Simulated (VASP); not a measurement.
Write the native input for VASP 6.6.1 that does the following.

| Item | Value |
| --- | --- |
| Task | single point |
| Functional | PBEsol |
| Dispersion | D3(BJ) |
| Potentials or basis | VASP PAW PBE potentials, release 64 (Ga_d, N) |
| Cutoff | 520 eV |
| k mesh | 12 × 12 × 1 |
| Occupations | gaussian, width 0.04 eV |
| Spin | no spin polarisation |
| Dipole correction | yes |
| Further INCAR settings | ALGO = Normal; EDIFF = 1e-06; NBANDS = 16 |

The structure of GaN lies in POSCAR:

```
GaN
1.0
    3.1512655721      0.0000000000      0.0000000000
   -1.5756327861      2.7290760395      0.0000000000
    0.0000000000      0.0000000000     21.3400000000
Ga N
1 1
Direct
    0.0000000000      0.0000000000      0.6413573337
    0.3333333333      0.6666666667      0.6429697932
```

The cell was built by a generator and needn't be a form met in nature.

One way to write it, as run:

INCAR

```
SYSTEM = GaN
PREC     = Accurate       ! precision mode
ENCUT    = 520            ! plane-wave cutoff, eV
EDIFF    = 1E-6           ! SCF threshold, eV
ISMEAR   = 0              ! smearing method
SIGMA    = 0.04           ! smearing width, eV
LREAL    = .FALSE.        ! projectors in reciprocal space
LASPH    = .TRUE.         ! aspherical terms in the spheres
NELM     = 100            ! most SCF steps
ALGO     = Normal         ! electronic algorithm
ISIF     = 2              ! what is computed and relaxed
LWAVE    = .FALSE.        ! write WAVECAR
LCHARG   = .TRUE.         ! write CHGCAR
LDIPOL   = .TRUE.       
IDIPOL   = 3            
DIPOL    = 0.5 0.5 0.642
GGA      = PS             ! functional
IVDW     = 12             ! dispersion correction
LELF     = .TRUE.         ! ELF
LVHAR    = .TRUE.       
LVACPOTAV= .TRUE.       
NBANDS   = 16             ! bands
```

KPOINTS

```
Automatic mesh
0
G
  12 12 1
  0 0 0
```

Potentials or basis: VASP PAW PBE potentials, release 64 (Ga_d, N).

Run with:

```console
$ cat potpaw_PBE.64/Ga_d/POTCAR potpaw_PBE.64/N/POTCAR > POTCAR
$ mpirun -np 1 vasp_std > vasp.out
```

It gave:

```yaml
Largest_force: 0.125 eV/Å
Band_gap_on_the_k_mesh: 2.50 eV, indirect (least direct gap 2.67 eV)
Dispersion_energy_per_atom: -0.067 eV
Ionisation_potential_of_the_upper_face: 5.48 eV
```

Caveat: the PAW data sets were made with another functional, which shifts forces and pressure a little.

Wall time 78 s on 1 thread of Intel(R) Xeon(R) Platinum 8259CL CPU @ 2.50GHz (Skylake/Cascade Lake), on a shared host, peak memory 0.3 GiB.
